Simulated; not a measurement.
These are results of an electronic-structure code, DFT PBE, scalar-relativistic, plane waves, PAW, not measurements. Settings: cutoff 420 eV, Γ-centred meshes spaced at most about 0.3 Å⁻¹, and about 0.25 Å⁻¹ or finer for metals (2π included), Gaussian smearing. Spin is collinear in cells that carry moments; the others ran without spin or lost their moments.

Temperature and zero-point effects are left out.

Two forms of ZrCl5 were relaxed alike.

A. (no moments)

```cif
data_structure
_symmetry_space_group_name_H-M 'R-3m:H'
_symmetry_Int_Tables_number 166
_cell_length_a 9.0652
_cell_length_b 9.0652
_cell_length_c 7.5984
_cell_angle_alpha 90.000
_cell_angle_beta 90.000
_cell_angle_gamma 120.000
_cell_volume 540.76
loop_
_atom_site_label
_atom_site_type_symbol
_atom_site_symmetry_multiplicity
_atom_site_Wyckoff_symbol
_atom_site_fract_x
_atom_site_fract_y
_atom_site_fract_z
_atom_site_occupancy
Zr1 Zr 3 b 0.00000 0.00000 0.50000 1
Cl1 Cl 6 c 0.00000 0.00000 0.81478 1
Cl2 Cl 9 e 0.66667 0.83333 0.33333 1
```

B. (parallel moments up to 0.9 μB)

```cif
data_structure
_symmetry_space_group_name_H-M 'P-43m'
_symmetry_Int_Tables_number 215
_cell_length_a 6.8237
_cell_length_b 6.8237
_cell_length_c 6.8237
_cell_angle_alpha 90.000
_cell_angle_beta 90.000
_cell_angle_gamma 90.000
_cell_volume 317.73
loop_
_atom_site_label
_atom_site_type_symbol
_atom_site_symmetry_multiplicity
_atom_site_Wyckoff_symbol
_atom_site_fract_x
_atom_site_fract_y
_atom_site_fract_z
_atom_site_occupancy
Zr1 Zr 1 a 0.00000 0.00000 0.00000 1
Cl1 Cl 4 e 0.80279 0.80279 0.80279 1
Cl2 Cl 1 b 0.50000 0.50000 0.50000 1
```

Question: Which is lower in energy, and by how much?

Answer: B is lower, by 0.43 eV/atom. A has space group R-3m (No. 166), 30.0 Å³/atom and no gap on its mesh; B has space group P-43m (No. 215), 53.0 Å³/atom and no gap. Counting Cl atoms around Zr (those within 1.25 times the shortest such distance or 1.15 times the sum of covalent radii, 1.27 where that leaves under three; a plus sign parts nearer from farther groups), A has Zr 2+6 and B has Zr 4. Their magnetic states differ too, which can make part of the margin. Both come from invented guesses.

Weakly bound directions are ill-defined at this level, which has no dispersion term (P-43m), and this can change margins and order among such cells. In R-3m an odd number of electrons in the primitive cell allows no gap without spin; a larger cell or a magnetic state could open one. A magnetic state wasn't ruled out in cells without spin, among them R-3m. Another magnetic order may lie lower. Cells relaxed within their symmetry can be saddle points.
